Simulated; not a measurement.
Elements on the sites of an ideal fluorite lattice, at a guessed lattice constant:

```
CELL_PARAMETERS angstrom
-5.32028 5.32028 0.00000
-5.32028 0.00000 5.32028
0.00000 5.32028 5.32028
ATOMIC_POSITIONS crystal
F 0.87500 0.87500 0.37500
F 0.37500 0.87500 0.37500
F 0.87500 0.37500 0.37500
F 0.87500 0.87500 0.87500
F 0.37500 0.37500 0.37500
F 0.37500 0.87500 0.87500
F 0.87500 0.37500 0.87500
F 0.37500 0.37500 0.87500
F 0.62500 0.62500 0.12500
F 0.12500 0.62500 0.12500
F 0.62500 0.12500 0.12500
F 0.62500 0.62500 0.62500
F 0.12500 0.12500 0.12500
F 0.12500 0.62500 0.62500
F 0.62500 0.12500 0.62500
F 0.12500 0.12500 0.62500
Ca 0.00000 0.00000 0.00000
Ca 0.00000 0.50000 0.00000
Ca 0.00000 0.00000 0.50000
Ca 0.00000 0.50000 0.50000
Sr 0.50000 0.00000 0.00000
Sr 0.50000 0.50000 0.00000
Sr 0.50000 0.00000 0.50000
Sr 0.50000 0.50000 0.50000
```

Cell and atoms were relaxed without symmetry on coarser meshes and computed once more. Theory: DFT PBE, scalar-relativistic, plane waves, PAW.

Plane waves to 420 eV, a k mesh through Γ of 3×3×3 on the computed 24-atom cell and Gaussian smearing (0.02 eV); no spin polarisation.

The relaxation ran on 1×1×1 (shifted) and then 2×2×2 k points with a smearing of 0.1 eV, from sites shaken by 0.02 Å.

Problem. What does the relaxation give?

Solution. A volume of 15.37 Å³/atom and a gap on the mesh of 6.78 eV. It lies 3.91 eV/atom below the elements' standard states (static lattices, no corrections for gases). The atoms leave their sites by 0.07 Å (root mean square) and 0.08 Å at most, and the cell stretches by up to 0.2 % at fixed volume.

```yaml
crystal:
  lattice:
    - [-5.68206, 5.68246, 0.01054]
    - [-5.69680, -0.00419, 5.69753]
    - [0.00424, 5.69724, 5.69758]
  atoms:
    - { symbol: F, position: [0.88685, 0.87169, 0.37068] }
    - { symbol: F, position: [0.36209, 0.87997, 0.37906] }
    - { symbol: F, position: [0.88672, 0.37162, 0.37082] }
    - { symbol: F, position: [0.88680, 0.87177, 0.87074] }
    - { symbol: F, position: [0.36211, 0.38004, 0.37906] }
    - { symbol: F, position: [0.36208, 0.87997, 0.87908] }
    - { symbol: F, position: [0.88679, 0.37164, 0.87076] }
    - { symbol: F, position: [0.36217, 0.38000, 0.87903] }
    - { symbol: F, position: [0.63765, 0.62082, 0.11993] }
    - { symbol: F, position: [0.11290, 0.62900, 0.12834] }
    - { symbol: F, position: [0.63758, 0.12078, 0.12002] }
    - { symbol: F, position: [0.63766, 0.62081, 0.61996] }
    - { symbol: F, position: [0.11297, 0.12916, 0.12825] }
    - { symbol: F, position: [0.11290, 0.62911, 0.62834] }
    - { symbol: F, position: [0.63760, 0.12073, 0.62000] }
    - { symbol: F, position: [0.11298, 0.12915, 0.62824] }
    - { symbol: Ca, position: [0.99985, 0.00039, 0.99952] }
    - { symbol: Ca, position: [0.99985, 0.50039, 0.99956] }
    - { symbol: Ca, position: [0.99984, 0.00042, 0.49956] }
    - { symbol: Ca, position: [0.99989, 0.50035, 0.49955] }
    - { symbol: Sr, position: [0.49982, 0.00040, 0.99955] }
    - { symbol: Sr, position: [0.49987, 0.50040, 0.99952] }
    - { symbol: Sr, position: [0.49990, 0.00038, 0.49950] }
    - { symbol: Sr, position: [0.49985, 0.50039, 0.49954] }
```

The gap is read on a mesh, which can miss the band edges, so it can be too wide.

Cost: 2 runs of about 4.1 core-minutes in all (earlier runs that led there not counted), on Arm Neoverse V1 (shared hosts).